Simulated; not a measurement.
The calculation used an electronic-structure code, DFT PBE, scalar-relativistic, plane waves, PAW. Settings: cutoff 420 eV, Γ-centred meshes spaced at most about 0.3 Å⁻¹, and about 0.25 Å⁻¹ or finer for metals (2π included), Gaussian smearing. No spin polarisation in the final relaxations.

Temperature and zero-point effects are left out.

Compare these two cells of Al3Cu2, each relaxed at this level.

A.

Space group P-6m2 (No. 187). a = 2.791 Å, b = 2.791 Å, c = 21.229 Å, α = 90.00°, β = 90.00°, γ = 120.00°
```tsv
atom	site	symmetry	x	y	z
Al	2h	3m.	0.3333	0.6667	0.6919
Al	2h	3m.	0.3333	0.6667	0.8859
Al	1d	-6m2	0.3333	0.6667	0.5000
Al	1a	-6m2	0.0000	0.0000	0.0000
Cu	2g	3m.	0.0000	0.0000	0.5957
Cu	2g	3m.	0.0000	0.0000	0.7874
```

B.

Space group P-6m2 (No. 187). a = 2.814 Å, b = 2.814 Å, c = 20.966 Å, α = 90.00°, β = 90.00°, γ = 120.00°
| atom | site | symmetry | x | y | z |
| --- | --- | --- | --- | --- | --- |
| Al | 2g | 3m. | 0.0000 | 0.0000 | 0.9034 |
| Al | 2g | 3m. | 0.0000 | 0.0000 | 0.2909 |
| Al | 2h | 3m. | 0.3333 | 0.6667 | 0.4024 |
| Cu | 1b | -6m2 | 0.0000 | 0.0000 | 0.5000 |
| Cu | 1c | -6m2 | 0.3333 | 0.6667 | 0.0000 |
| Cu | 2h | 3m. | 0.3333 | 0.6667 | 0.1928 |

Problem. Which placement of the atoms is lower in energy, and by how much?

Solution. A is lower, by 23 meV/atom. The two share one framework of sites and differ in which element sits where. A has Al and Cu ordered on hcp sites, space group P-6m2 (No. 187), 14.3 Å³/atom and no gap on its mesh; B has Al and Cu ordered on hcp sites, space group P-6m2 (No. 187), 14.4 Å³/atom and no gap. Counting all near atoms (those within 1.25 times the shortest distance at each site), A and B both have Al 12, Cu 12. In A, Al on a site of symmetry 3m is surrounded by 6 Cu at 2.59–2.60 Å and 6 Al at 2.79 Å; Al on a second site of symmetry 3m has 3 Cu at 2.64 Å and 9 Al at 2.79–2.91 Å; Cu on its first site is surrounded by 6 Al at 2.59–2.60 Å and 6 Cu at 2.79 Å; 3 more sites not described. In B, Al on its first site is surrounded by 6 Cu at 2.59–2.60 Å and 6 Al at 2.81 Å; Al on its second site has 3 Cu at 2.62 Å and 9 Al at 2.81–2.85 Å; Cu on a site of symmetry -6m2 has 6 Al at 2.61 Å and 6 Cu at 2.81 Å; 3 more sites not described. Both come from invented guesses.

Cells relaxed within their symmetry can be saddle points.

Of two of the runs behind this (PBE cell relaxation; inputs of 10 atoms), the shorter took 5.9 min of wall time and the longer 6.6 min, on one thread of Arm Neoverse V2. Launch command: `dft run input.yaml --threads 1 --pin off --max-ram 2560MiB --backend cpu --events-out ev --progress --plain --runs-dir out`. The hosts were shared, and the program was a development build.
